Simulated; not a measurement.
Two states of FeN

```
CELL_PARAMETERS angstrom
0.00000 2.11302 2.11302
2.11302 0.00000 2.11302
2.11302 2.11302 0.00000
ATOMIC_POSITIONS crystal
Fe 0.00000 0.00000 0.00000
N 0.50000 0.50000 0.50000
```

The numbers come from plane-wave PAW DFT: r2SCAN, 500 eV, 10×10×10 Γ-centred k points, fermi-dirac occupations (width 0.0205 eV). Nothing was relaxed.

State A: no moments (no spin polarisation). State B: Fe1 up (collinear spin).

Problem. Compare the two self-consistent states.

Solution. State B is lower by 576.8 meV an atom at zero smearing; in free energy at this smearing B lies -574.7 meV an atom from A.

```json
{"state": "A", "free energy (meV/atom)": "574.7", "largest moment in a small sphere (μB)": "0.00", "net moment (μB/cell)": "0.00", "gap on mesh (eV)": "metal", "pressure (GPa)": "-42.1", "largest force (eV/Å)": "0.00"}
{"state": "B", "free energy (meV/atom)": "0.0", "largest moment in a small sphere (μB)": "3.40", "net moment (μB/cell)": "3.91", "gap on mesh (eV)": "metal", "pressure (GPa)": "-8.3", "largest force (eV/Å)": "0.00"}
```

Origin: a known structure type with other elements, at an estimated volume, so it need not be a known compound. Caveats: semilocal functionals often miss the gap of such magnets; odd electron count without spin polarisation, so a magnetic state may lie lower; atoms or cell far from equilibrium.

Time and hardware: of two timed runs behind this (inputs of 2 atoms), the shorter took 12 s of wall time and the longer 13 s, on one thread (processor not recorded). The program was a development build.
